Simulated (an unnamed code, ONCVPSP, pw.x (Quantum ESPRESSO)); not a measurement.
## Equation-of-state test of one ONCV potential (boron (B))

boron, optimised norm-conserving Vanderbilt (ONCV), made with ONCVPSP 4.0.1.1 (patched build) (PBE, scalar-relativistic). Core [He], reference 2s2 2p1. Waves: 2s: rc 1.15 bohr, ncon 4, nbas 8, qcut 6.8 1/bohr, 1 projector; 2p: rc 4.00 bohr, ncon 4, nbas 8, qcut 4.3 1/bohr, 3 projectors, debl 0.9 Ha; d scattering state at 0.19 Ha: rc 4.20 bohr, ncon 3, nbas 7, qcut 2.7 1/bohr, 1 projector. Local part: polynomial inside 0.95 bohr (lpopt 5, dvloc0 0 Ha). Core correction: Teter function, fcfact 4.75, rcfact 1.55.

Atomic tests: cutoffs needed: 12 Ha and 17 Ha (the cutoffs (Ha) at which the residual kinetic energy of the hardest occupied pseudo-wave falls to 1 and 0.1 mHa per electron); ghost test: no bound ghost flagged; GHOST(+) flagged for d at 15.5 eV; largest excitation error: +599 meV (all-electron minus pseudo) for 2s1 2p0, out of 4 test configurations.

Crystal test: diamond B in pw.x 7.5, no spin, 11³ k-points, Fermi–Dirac smearing 0.01 Ry, cutoffs 50/200 Ry. The reference is all-electron LAPW (unnamed code) with the same functional, mesh and smearing; V0 and B0 come from Birch–Murnaghan fits to the pressures at five volumes. Errors are pseudo minus all-electron; Δ is the rms difference of the E(V) curves that follow from these fits, minima aligned, over ±6 % about the mean V0. Mesh and smearing are coarse, so the numbers serve the comparison and aren't converged zero-temperature values; the lattice is a test structure that the element need not adopt.

All-electron: a0 = 4.053 Å (V0 = 8.32 Å³/atom), B0 = 175.9 GPa.

Task: How far does the potential miss the all-electron equation of state?

Result: mean pressure error (GPa): -61.70. The pressure does not cross zero within the volumes sampled, so no fit is given. The largest radius (4.20 bohr) exceeds half the bond length (1.66 bohr), so the spheres overlap, which is one possible source of error among others. This is a poor potential for the solid. The generator flags a localised state at positive energy (d at 15 eV).

```csv
V (Å³/atom),P all-electron (GPa),P pseudo (GPa)
7.899,10.02,-60.20
8.107,4.78,-60.42
8.315,0.11,-60.94
8.523,-4.05,-61.58
8.731,-7.77,-62.25
```

Task: At the middle volume, how do free energy and pressure move when the wave cutoff is lowered (ecutrho kept at four times it)?

Result:

```
cutoff (Ry)  shift of F (meV/atom)  shift of P (GPa)
         22                  +78.7             -5.35
         30                   +8.5             -0.97
         40                   +0.2             -0.03
```

Input at the middle volume:

```
&control
  calculation='scf', prefix='x', pseudo_dir='./', outdir='./tmp', tstress=.true., disk_io='low'
/
&system
  ibrav=0, nat=2, ntyp=1, ecutwfc=50, ecutrho=200, nbnd=10,
  occupations='smearing', smearing='fd', degauss=0.01
/
&electrons
  conv_thr=1e-09, mixing_beta=0.4, electron_maxstep=70
/
ATOMIC_SPECIES
B 1.0 B.UPF
CELL_PARAMETERS angstrom
  0.00000000 2.02591281 2.02591281
  2.02591281 0.00000000 2.02591281
  2.02591281 2.02591281 0.00000000
ATOMIC_POSITIONS crystal
B 0.0000 0.0000 0.0000
B 0.2500 0.2500 0.2500
K_POINTS automatic
11 11 11 0 0 0
```

```bash
pw.x < B.scf.in > B.scf.out
```

Lines of the output:

```
Message from routine setup:
     using ibrav=0 with symmetry is DISCOURAGED, use correct ibrav instead
     lattice parameter (alat)  =       5.4142  a.u.
     unit-cell volume          =     112.2248 (a.u.)^3
     number of electrons       =         6.00
     number of Kohn-Sham states=           10
     kinetic-energy cutoff     =      50.0000  Ry
     charge density cutoff     =     200.0000  Ry
     scf convergence threshold =      1.0E-09
     Exchange-correlation= PBE
     number of k points=    56  Fermi-Dirac smearing, width (Ry)=  0.0100
     iteration #  1     ecut=    50.00 Ry     beta= 0.40
     total energy              =     -12.17382820 Ry
     estimated scf accuracy    <       0.01971878 Ry
     iteration #  2     ecut=    50.00 Ry     beta= 0.40
     total energy              =     -12.17463375 Ry
     estimated scf accuracy    <       0.00644537 Ry
     iteration #  3     ecut=    50.00 Ry     beta= 0.40
     total energy              =     -12.17486962 Ry
     estimated scf accuracy    <       0.00003645 Ry
     iteration #  4     ecut=    50.00 Ry     beta= 0.40
     c_bands:  1 eigenvalues not converged
     c_bands:  1 eigenvalues not converged
     c_bands:  1 eigenvalues not converged
     c_bands:  1 eigenvalues not converged
     total energy              =     -12.17490095 Ry
     estimated scf accuracy    <       0.00000610 Ry
     iteration #  5     ecut=    50.00 Ry     beta= 0.40
     total energy              =     -12.17490147 Ry
     estimated scf accuracy    <       0.00000209 Ry
     iteration #  6     ecut=    50.00 Ry     beta= 0.40
     total energy              =     -12.17490157 Ry
     estimated scf accuracy    <       0.00000003 Ry
     iteration #  7     ecut=    50.00 Ry     beta= 0.40
     the Fermi energy is     4.9545 ev
!    total energy              =     -12.17490159 Ry
     estimated scf accuracy    <          6.1E-10 Ry
     smearing contrib. (-TS)   =      -0.00528286 Ry
     The total energy is F=E-TS. E is the sum of the following terms:
     one-electron contribution =       5.09255602 Ry
     hartree contribution      =       0.47499331 Ry
     xc contribution           =      -5.07367295 Ry
     ewald contribution        =     -12.66349511 Ry
     convergence has been achieved in   7 iterations
          total   stress  (Ry/bohr**3)                   (kbar)     P=     -609.37
```

The run at the middle volume (56 k-points, 7 iterations) took about 5.8 s on one core of a shared host (Neoverse-V2, 96 threads, 742 GiB, load 79).
